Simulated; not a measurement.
# ThRu2 (element-swapped structure): how the settings move a single-point run

Aim: see which settings change the result for ThRu2 (element-swapped structure), by how much, and at what cost.

Program: an electronic-structure code. Level of theory: reference: DFT r2SCAN, plane waves, PAW, scalar-relativistic, no spin polarisation. These are calculated values, not measurements.

### 1 The system as given

The structure is tetragonal, space group I4/mmm (No. 139). The conventional cell has a = 4.177 Å, b = 4.177 Å, c = 10.154 Å, α = 90.00°, β = 90.00°, γ = 90.00°. Th (site symmetry 4/mmm) has 8 Ru at 3.29 Å as nearest neighbours. Ru (site symmetry -4m2) has 4 Ru at 2.95 Å and 4 Th at 3.29 Å as nearest neighbours.

Structure file:

```
Th Ru
1.0
     0.00000    4.17722    0.00000
     4.17722    0.00000    0.00000
     2.08861    2.08861   -5.07717
Th Ru
1 2
Cartesian
  0.0000 0.0000 0.0000
  2.0886 4.1772 -2.5386
  4.1772 2.0886 -2.5386
```

### 2 Baseline

The input, input.yaml:

```yaml
crystal:
  lattice:
    - [0.0, 4.1772224, 0.0]
    - [4.1772224, 0.0, 0.0]
    - [2.0886112, 2.0886112, -5.07717173]
  atoms:
    - { symbol: Th, position: [0.0, 0.0, 0.0] }
    - { symbol: Ru, position: [0.75, 0.25, 0.5] }
    - { symbol: Ru, position: [0.25, 0.75, 0.5] }
  symmetry: { tolerance: 0.0003 }
kpoints:
  mp_grid: { grid: [5, 5, 5], shift: [0, 0, 0] }
magnetization:
  spin_polarized: false
scf:
  occupations: { method: fermi_dirac }
hamiltonian:
  pseudopotentials: { kind: paw }
  xc: r2scan
basis:
  ecutwfc: 500
output:
  forces: true
  stress: true
  eigenvalues: true
  write_density: true
  write_potential: true
  elf: true
  volumetric_format: npy
```

Command:

```bash
dft run input.yaml --threads 1 --pin off --max-ram 2560MiB --backend cpu --events-out ev --progress --plain --runs-dir out
```

The program printed, cut to the lines that bear on the results:

```text
Warning: RAYON_NUM_THREADS=1 ignored (pool sized by the plan → 1); use --threads N
[...]
Pseudopotentials: kind: paw
Pseudopotential: Th, paw, valence charge 12, recommended cutoff 500 eV (meta_gga), Th.paw
Pseudopotential: Ru, paw, valence charge 16, recommended cutoff 500 eV (meta_gga), Ru.paw
Functional definition: r2SCAN
[...]
Crystal: 3 atoms, lattice volume = 88.593 Å³
Basis set: ecut = 500 eV, 2259 PW (Γ), exchange–correlation on 128×128×180 points (64 copies of the dense FFT grid, shifted against one another)
Bands: 27, of which v1, the nominal top of the filled ones, is band 22 counted from 1 (21 counted from 0)
Symmetry: 16 space group operations
Space group: I4/mmm (ITA 139), of the structure as read, at distance tolerance 1.3e-3 Å
k-points: 18 of 125
[...]
SCF iter   1: F=—  HF=-25023.001783 eV  |F-HF|=—  |Δ(HF+E_count)|=         —  Δρ=1.87e-2  dr2=9.89e-1  dr2_τ=2.18e-2  ethr=1.77e-3  ⟨swp⟩=4.2  Hψ=1795  notcnv=0
[...]
SCF iter  10: F=-25022.930853 eV  HF=-25022.930853 eV  |F-HF|=1.60e-8  |Δ(HF+E_count)|=   3.04e-9  Δρ=3.74e-6  dr2=2.51e-8  dr2_τ=1.06e-9  ethr=2.27e-10  ⟨swp⟩=10.3  Hψ=3510  notcnv=0
[...]
SCF converged after 10 iterations
Free energy (F): -25022.930853 eV
[...]
E sigma→0 (E₀):  -25022.820462 eV
Entropy (-TS):   -0.220783 eV (-73.594 meV/atom)
Fermi energy:    11.559508 eV
[...]
--- Forces (eV/Å), atoms counted from 1 ---
  atom   1  Th    -0.00000000    -0.00000000     0.00000000
  atom   2  Ru     0.00000000     0.00000000    -0.00000000
  atom   3  Ru     0.00000000     0.00000000     0.00000000
[...]
--- Stress (GPa, compression-positive) ---
      -21.455210       0.000000       0.000000
        0.000000     -21.455210       0.000000
        0.000000       0.000000     -25.374546
  P = ⅓ Tr σ = -22.7617 GPa (-227.617 kbar)
--- Band table (eV; the first three rows and the last of 18) ---
  k-point 0: bands = ["-62.4766", "-62.4390", "-31.8229", "-31.8229", "-31.6203", "-31.6203", "-31.5751", "-31.5287", "-29.4648", "-6.8278", "-6.8278", "-6.7453", "6.5601", "8.7723", "8.8363", "8.8374", "9.9207", "9.9207", "10.7187", "11.1888", "11.3053", "11.3053", "12.5140", "13.0838", [...]
[...]
```

It took 5.7 s on 1 thread of Intel Xeon 6975P-C (Granite Rapids), shared host; peak memory 0.63 GiB.

### 3 Changing settings: chi_scale 0.0, ecutwfc 700 eV

Edit input.yaml of step 2 so:

```diff
@@ -16,2 +16,3 @@
   occupations: { method: fermi_dirac }
+  initial_density: { chi_scale: 0.0 }
 hamiltonian:
@@ -20,3 +21,3 @@
 basis:
-  ecutwfc: 500
+  ecutwfc: "700 eV"
 output:
@@ -25,5 +26 @@
   eigenvalues: true
-  write_density: true
-  write_potential: true
-  elf: true
-  volumetric_format: npy
```

Command:

```bash
dft run input.yaml --threads 1 --pin off --max-ram 2560MiB --backend cpu --events-out ev --progress --plain --runs-dir out
```

The program printed, cut to the lines that bear on the results:

```text
Warning: RAYON_NUM_THREADS=1 ignored (pool sized by the plan → 1); use --threads N
[...]
[... 4 set-up lines as earlier in the session ...]
[...]
Crystal: 3 atoms, lattice volume = 88.593 Å³
Basis set: ecut = 700 eV, 3701 PW (Γ), exchange–correlation on 160×160×216 points (64 copies of the dense FFT grid, shifted against one another)
Bands: 27, of which v1, the nominal top of the filled ones, is band 22 counted from 1 (21 counted from 0)
[... 2 set-up lines as earlier in the session ...]
k-points: 18 of 125
[...]
SCF iter   1: F=—  HF=-25023.459365 eV  |F-HF|=—  |Δ(HF+E_count)|=         —  Δρ=4.68e-2  dr2=2.66e0  dr2_τ=6.84e-2  ethr=3.10e-3  ⟨swp⟩=4.7  Hψ=1768  notcnv=0
[...]
SCF iter  11: F=-25022.935306 eV  HF=-25022.935306 eV  |F-HF|=2.38e-8  |Δ(HF+E_count)|=   1.30e-7  Δρ=4.65e-6  dr2=5.43e-8  dr2_τ=4.87e-10  ethr=2.27e-10  ⟨swp⟩=5.7  Hψ=2344  notcnv=0
[...]
SCF converged after 11 iterations
Free energy (F): -25022.935306 eV
[...]
E sigma→0 (E₀):  -25022.824912 eV
Entropy (-TS):   -0.220788 eV (-73.596 meV/atom)
Fermi energy:    11.559363 eV
[...]
--- Forces (eV/Å), atoms counted from 1 ---
  atom   1  Th    -0.00000000    -0.00000000     0.00000000
  atom   2  Ru     0.00000000     0.00000000     0.00000000
  atom   3  Ru     0.00000000     0.00000000     0.00000000
[...]
--- Stress (GPa, compression-positive) ---
      -21.462149       0.000000       0.000000
        0.000000     -21.462149       0.000000
        0.000000       0.000000     -25.382203
  P = ⅓ Tr σ = -22.7688 GPa (-227.688 kbar)
--- Band table (eV; the first three rows and the last of 18) ---
[... band rows left out ...]
[...]
```

It took 7.2 s on 1 thread of Intel Xeon 6975P-C (Granite Rapids), shared host; peak memory 0.84 GiB.

Changing the start and cutoff moves the energy by -1.5 meV/atom. More plane waves (700 against 500 eV) lower the energy, so the reference carries about that much basis error.

### 4 Changing settings: xc revpbe

Edit input.yaml of step 2 so:

```diff
@@ -18,3 +18,3 @@
   pseudopotentials: { kind: paw }
-  xc: r2scan
+  xc: revpbe
 basis:
```

Command:

```bash
dft run input.yaml --threads 1 --pin off --max-ram 2560MiB --backend cpu --events-out ev --progress --plain --runs-dir out
```

The program printed, cut to the lines that bear on the results:

```text
Warning: RAYON_NUM_THREADS=1 ignored (pool sized by the plan → 1); use --threads N
[...]
[... 1 set-up line as earlier in the session ...]
Pseudopotential: Th, paw, valence charge 12, recommended cutoff 420 eV (normal), Th.paw
Pseudopotential: Ru, paw, valence charge 16, recommended cutoff 420 eV (normal), Ru.paw
Functional definition: revPBE
[...]
Crystal: 3 atoms, lattice volume = 88.593 Å³
Basis set: ecut = 500 eV, 2259 PW (Γ), exchange–correlation on 64×64×90 points (8 copies of the dense FFT grid, shifted against one another)
Bands: 27, of which v1, the nominal top of the filled ones, is band 22 counted from 1 (21 counted from 0)
[... 2 set-up lines as earlier in the session ...]
k-points: 18 of 125
[...]
SCF iter   1: F=—  HF=-25011.942518 eV  |F-HF|=—  |Δ(HF+E_count)|=         —  Δρ=9.28e-3  dr2=1.88e-1  ethr=1.77e-3  ⟨swp⟩=3.9  Hψ=1672  notcnv=0
[...]
SCF iter   8: F=-25011.927980 eV  HF=-25011.927980 eV  |F-HF|=1.19e-9  |Δ(HF+E_count)|=   3.09e-7  Δρ=4.85e-6  dr2=2.97e-8  ethr=2.27e-10  ⟨swp⟩=11.3  Hψ=3825  notcnv=0
[...]
SCF converged after 8 iterations
Free energy (F): -25011.927980 eV
[...]
E sigma→0 (E₀):  -25011.811973 eV
Entropy (-TS):   -0.232014 eV (-77.338 meV/atom)
Fermi energy:    11.610122 eV
[...]
--- Forces (eV/Å), atoms counted from 1 ---
  atom   1  Th    -0.00000000     0.00000000     0.00000000
  atom   2  Ru     0.00000000     0.00000000     0.00000000
  atom   3  Ru     0.00000000     0.00000000     0.00000000
[...]
--- Stress (GPa, compression-positive) ---
      -18.587791       0.000000       0.000000
        0.000000     -18.587791       0.000000
        0.000000       0.000000     -22.206407
  P = ⅓ Tr σ = -19.7940 GPa (-197.940 kbar)
--- Band table (eV; the first three rows and the last of 18) ---
[... band rows left out ...]
[...]
```

Wall time 2.5 s (1 thread of Intel Xeon 6975P-C (Granite Rapids), shared host); peak memory 0.45 GiB.

A change of functional puts the total energy on another scale; the pressure goes from -22.8 to -19.8 GPa. At this fixed cell a higher pressure means that this functional prefers a larger volume than the reference. Cost: 8 SCF cycles against 10, 2.5 s against 5.7 s.

### 5 Changing settings: mp_grid.grid [4, 4, 4], n_extra_bands 8, eigensolver.kind davidson

Edit input.yaml of step 2 so:

```diff
@@ -11,3 +11,3 @@
 kpoints:
-  mp_grid: { grid: [5, 5, 5], shift: [0, 0, 0] }
+  mp_grid: { grid: [4, 4, 4], shift: [0, 0, 0] }
 magnetization:
@@ -16,2 +16,4 @@
   occupations: { method: fermi_dirac }
+  n_extra_bands: 8
+  eigensolver: { kind: davidson }
 hamiltonian:
```

Command:

```bash
dft run input.yaml --threads 1 --pin off --max-ram 2560MiB --backend cpu --events-out ev --progress --plain --runs-dir out
```

The program printed, cut to the lines that bear on the results:

```text
Warning: RAYON_NUM_THREADS=1 ignored (pool sized by the plan → 1); use --threads N
scf.n_extra_bands = 8 over 22 filled bands (N_el = 44.0): the run solves 30 bands
[...]
[... 4 set-up lines as earlier in the session ...]
[...]
Crystal: 3 atoms, lattice volume = 88.593 Å³
Basis set: ecut = 500 eV, 2259 PW (Γ), exchange–correlation on 128×128×180 points (64 copies of the dense FFT grid, shifted against one another)
Bands: 30, of which v1, the nominal top of the filled ones, is band 22 counted from 1 (21 counted from 0)
[... 2 set-up lines as earlier in the session ...]
k-points: 13 of 64
[...]
SCF iter   1: F=—  HF=-25022.980987 eV  |F-HF|=—  |Δ(HF+E_count)|=         —  Δρ=2.00e-2  dr2=9.40e-1  dr2_τ=2.55e-2  ethr=1.77e-3  ⟨swp⟩=5.8  Hψ=1664  notcnv=0
[...]
SCF iter  11: F=-25022.921315 eV  HF=-25022.921315 eV  |F-HF|=6.58e-8  |Δ(HF+E_count)|=   4.02e-9  Δρ=6.48e-6  dr2=7.91e-8  dr2_τ=5.88e-10  ethr=4.23e-10  ⟨swp⟩=2.2  Hψ=708  notcnv=0
[...]
SCF converged after 11 iterations
Free energy (F): -25022.921315 eV
[...]
E sigma→0 (E₀):  -25022.808576 eV
Entropy (-TS):   -0.225478 eV (-75.159 meV/atom)
Fermi energy:    11.602834 eV
[...]
--- Forces (eV/Å), atoms counted from 1 ---
  atom   1  Th    -0.00000000     0.00000000     0.00000000
  atom   2  Ru     0.00000000    -0.00000000     0.00000000
  atom   3  Ru     0.00000000    -0.00000000     0.00000000
[...]
--- Stress (GPa, compression-positive) ---
      -21.551560       0.000000       0.000000
        0.000000     -21.551560       0.000000
        0.000000       0.000000     -25.270924
  P = ⅓ Tr σ = -22.7913 GPa (-227.913 kbar)
--- Band table (eV; the first three rows and the last of 13) ---
[...]
```

Run time: 5.4 s. Hardware: 1 thread of Intel Xeon 6975P-C (Granite Rapids), shared host; peak memory 0.61 GiB.

Changing the k-point mesh, band count and solver moves the energy by +3.2 meV/atom. The energy is not variational in the mesh, so the sign tells nothing. Of the settings changed, the mesh is the one that moves energies this far. These settings are too coarse to quote as the system's properties.

### 6 Variant: symmetry.detect false, ecutrho_ratio 12, tolerance left out

Edit input.yaml of step 2 so:

```diff
@@ -9,3 +9,3 @@
     - { symbol: Ru, position: [0.25, 0.75, 0.5] }
-  symmetry: { tolerance: 0.0003 }
+  symmetry: { detect: false }
 kpoints:
@@ -21,2 +21,3 @@
   ecutwfc: 500
+  ecutrho_ratio: 12
 output:
@@ -25,5 +26 @@
   eigenvalues: true
-  write_density: true
-  write_potential: true
-  elf: true
-  volumetric_format: npy
```

Command:

```bash
dft run input.yaml --threads 1 --pin off --max-ram 2560MiB --backend cpu --events-out ev --progress --plain --runs-dir out
```

The program printed, cut to the lines that bear on the results:

```text
Warning: RAYON_NUM_THREADS=1 ignored (pool sized by the plan → 1); use --threads N
[...]
[... 4 set-up lines as earlier in the session ...]
[...]
Crystal: 3 atoms, lattice volume = 88.593 Å³
Basis set: ecut = 500 eV, 2259 PW (Γ), exchange–correlation on 216×216×300 points (64 copies of the dense FFT grid, shifted against one another)
Bands: 27, of which v1, the nominal top of the filled ones, is band 22 counted from 1 (21 counted from 0)
Symmetry: 1 space group operations
k-points: 63 of 125 (time reversal used)
[...]
SCF iter   1: F=—  HF=-25023.001774 eV  |F-HF|=—  |Δ(HF+E_count)|=         —  Δρ=1.87e-2  dr2=9.89e-1  dr2_τ=2.18e-2  ethr=1.77e-3  ⟨swp⟩=4.2  Hψ=6289  notcnv=0
[...]
SCF iter  11: F=-25022.930846 eV  HF=-25022.930846 eV  |F-HF|=7.40e-9  |Δ(HF+E_count)|=   2.79e-8  Δρ=3.42e-6  dr2=1.70e-8  dr2_τ=8.81e-10  ethr=2.27e-10  ⟨swp⟩=6.0  Hψ=6610  notcnv=0
[...]
SCF converged after 11 iterations
Free energy (F): -25022.930846 eV
[...]
E sigma→0 (E₀):  -25022.820456 eV
Entropy (-TS):   -0.220780 eV (-73.593 meV/atom)
Fermi energy:    11.559488 eV
[...]
--- Forces (eV/Å), atoms counted from 1 ---
  atom   1  Th     0.00000006    -0.00000004    -0.00000052
  atom   2  Ru    -0.00000002     0.00000003     0.00000009
  atom   3  Ru     0.00000000    -0.00000001    -0.00000005
[...]
--- Stress (GPa, compression-positive) ---
      -21.455049       0.000000      -0.000000
        0.000000     -21.455050      -0.000000
       -0.000000       0.000000     -25.374579
  P = ⅓ Tr σ = -22.7616 GPa (-227.616 kbar)
--- Band table (eV; the first three rows and the last of 63) ---
[... band rows left out ...]
[...]
```

Run time: 30 s. Hardware: 1 thread of Intel Xeon 6975P-C (Granite Rapids), shared host; peak memory 1.4 GiB.

Changing the use of symmetry and numerical grids leaves the energy as it was (0.0 meV/atom).

### 7 All runs together

```
                                                                  run     ending   energy change  pressure (GPa)  gap (eV)  force (eV/Å)  cycles   time
                                                            reference  converged               0           -22.8      0.00          0.00      10  5.7 s
                                     1: chi_scale 0.0, ecutwfc 700 eV  converged   -1.5 meV/atom           -22.8      0.00          0.00      11  7.2 s
                                                         2: xc revpbe  converged  not comparable           -19.8      0.00          0.00       8  2.5 s
3: mp_grid.grid [4, 4, 4], n_extra_bands 8, eigensolver.kind davidson  converged   +3.2 meV/atom           -22.8      0.00          0.00      11  5.4 s
       4: symmetry.detect false, ecutrho_ratio 12, tolerance left out  converged    0.0 meV/atom           -22.8      0.00          0.00      11   30 s
```

Times don't compare one to one where runs were asked for different outputs or read a saved state (see the inputs); cycles may leave out searches for a lower state.

Residual by cycle in the longest SCF loop of each run; runs are numbered as in the table. The quantity is the density residual dr2, in eV.

```
cycle  reference    run 1    run 2    run 3    run 4
    1      0.989     2.66    0.188     0.94    0.989
    2      0.186     1.58   0.0118    0.198    0.186
    3     0.0504    0.392  0.00252   0.0333   0.0502
    4     0.0044   0.0564   3.2e-4  0.00519  0.00427
    5    0.00214  0.00449   2.8e-5   5.5e-4  0.00211
    6     5.0e-4  0.00112   3.4e-6   2.3e-4   5.5e-4
    7     1.3e-5   1.3e-4   4.4e-7   1.8e-5   9.6e-4
    8     8.8e-7   1.5e-5   3.0e-8   8.9e-6   1.6e-5
    9     2.5e-7   2.1e-6        -   7.8e-7   4.1e-6
   10     2.5e-8   8.1e-7        -   2.3e-7   1.7e-7
   11          -   5.4e-8        -   7.9e-8   1.7e-8
```

**Reading.** Of the converged runs whose energies compare with the reference's, «mp_grid.grid [4, 4, 4], n_extra_bands 8, eigensolver.kind davidson» moves the energy most (+3.2 meV/atom) and «symmetry.detect false, ecutrho_ratio 12, tolerance left out» least (0.0 meV/atom). The structure is not at rest: the sound run finds -23 GPa, so these are no properties of the relaxed crystal. 

The reference has limits of its own: it is run without spin, though an odd electron count or open d shells could carry moments; its mesh is coarse for a cell with so small a gap or none; the structure is made up and not relaxed.
